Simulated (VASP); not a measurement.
I, 1 atom in the cell. Symmetry: I4/mmm, No. 139, tetragonal system. The conventional cell has a = 3.715 Å, b = 3.715 Å, c = 5.097 Å, α = 90.00°, β = 90.00°, γ = 90.00°. I (site symmetry 4/mmm) has 12 I at 3.66 to 3.72 Å as nearest neighbours.  The cell isn't the ideal one: z stretched by -2 % at fixed volume.

```yaml
Program: VASP 6.6.1
Task: single point
Functional: PBE
Potentials_or_basis: VASP PAW PBE potentials, release 64 (I)
Cutoff: 520 eV
k_mesh: 14 × 14 × 14
Occupations: fermi-dirac, width 0.08 eV
Spin: no spin polarisation
Dipole_correction: no
Further_INCAR_settings: ALGO = Normal; EDIFF = 1e-06; NBANDS = 10
```

Potentials or basis: VASP PAW PBE potentials, release 64 (I).

Launch:

```bash
$ cat potpaw_PBE.64/I/POTCAR > POTCAR
$ mpirun -np 1 vasp_std > vasp.out
```

Hardware: 1 thread of Intel(R) Xeon(R) 6975P-C (Granite Rapids), with other jobs on the host.

Q: Estimate the wall time of this run.

A: Wall time 27 s on 1 thread of Intel(R) Xeon(R) 6975P-C (Granite Rapids) (shared host), peak memory 0.21 GiB. Counts: scf iterations 9, k points 244.
